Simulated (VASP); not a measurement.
# Sr: kinetic-energy density

Sr, Fm-3m (no. 225), 1 atom in the cell. PBE; PAW potentials Sr_sv (PBE set).

## Input

INCAR:
```
SYSTEM = Sr
PREC = Accurate ; ENCUT = 520
EDIFF = 1E-7 ; ISMEAR = 1
SIGMA = 0.1 ; LREAL = .FALSE.
LASPH = .TRUE. ; ALGO = Normal
NELM = 100 ; ISIF = 2
LWAVE = .FALSE. ; LCHARG = .TRUE.
LTAU = .TRUE.
```

KPOINTS:
```
k-points
0
Gamma
  6 6 6
```

POSCAR:
```
Sr
1.0
    0.0000000000      3.0423500000      3.0423500000
    3.0423500000      0.0000000000      3.0423500000
    3.0423500000      3.0423500000      0.0000000000
Sr
1
Direct
    0.0000000000      0.0000000000      0.0000000000
```

Commands:
```
cat potpaw_PBE.64/Sr_sv/POTCAR > POTCAR
mpirun -np 1 vasp_std > vasp.out
```

## Result

- Kinetic energy of the pseudo orbitals (eV): 209.21

VASP 6.6.1 took 7.0 s on 1 core (Intel Xeon Platinum 8488C (Sapphire Rapids)), a shared host.
